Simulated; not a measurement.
RuN: relaxation of cell and atoms

Computed with an electronic-structure code, DFT, PBE, PAW with the program's default frozen-core files, scalar-relativistic.

Command: `dft run input.yaml --threads 1 --pin off --max-ram 2048MiB --backend cpu --events-out ev --progress --plain --runs-dir out` The run took 26 s on 1 thread of Arm Neoverse V1, on a shared host, peak memory 0.34 GiB.

```yaml
crystal:
  lattice:
    - [0.0, 2.2322827293, 2.2322827293]
    - [2.2322827293, 0.0, 2.2322827293]
    - [2.2322827293, 2.2322827293, 0.0]
  atoms:
    - { symbol: Ru, position: [0.0, 0.0, 0.0] }
    - { symbol: "N", position: [0.25, 0.25, 0.25] }
kpoints:
  mp_grid: { grid: [14, 14, 14] }
scf:
  occupations: { method: fermi_dirac, width: 0.08 }
hamiltonian:
  xc: pbe
  pseudopotentials: { kind: paw }
output:
  forces: true
  stress: true
  write_density: true
  write_potential: true
  elf: true
  volumetric_format: npy
relax:
  f_tol: 0.005
  max_steps: 80
  cell: {}
```

Spin polarisation is left out, and whether a magnetic state lies lower isn't shown here.

The cell is built from the zincblende type as a first guess.

The cutoff is 420 eV; energies and pressures of the walk include the program's estimate of the Pulay term.

Each frame lists the cell vectors (Å), then Cartesian positions (Å); symmetry keeps all forces zero. Free energies count from the first step, -6262.1207 eV.

The walk took 7 evaluations in all; steps that aren't listed are left out.

Step 1: E = 0.0 meV, P = 16.37 GPa

```
cell 0.0000 2.2323 2.2323 2.2323 0.0000 2.2323 2.2323 2.2323 0.0000
Ru    0.0000    0.0000    0.0000
N     1.1161    1.1161    1.1161
```

Step 2: E = -56.2 meV, P = 1.82 GPa

```
cell 0.0000 2.2678 2.2678 2.2678 0.0000 2.2678 2.2678 2.2678 0.0000
Ru    0.0000    0.0000    0.0000
N     1.1339    1.1339    1.1339
```

(1) How does the relaxation end?

## Answers

(1) It converges, with a = 4.547 Å, b = 4.547 Å, c = 4.547 Å, α = 90.00°, β = 90.00°, γ = 90.00° (conventional cell, space group F-43m). The last solve (on a basis chosen afresh for the final cell, so its energy is not quite comparable) gives E = -61.1 meV, P = 0.01 GPa:
```
cell 0.0000 2.2736 2.2736 2.2736 0.0000 2.2736 2.2736 2.2736 0.0000
Ru    0.0000    0.0000    0.0000
N     1.1368    1.1368    1.1368
```
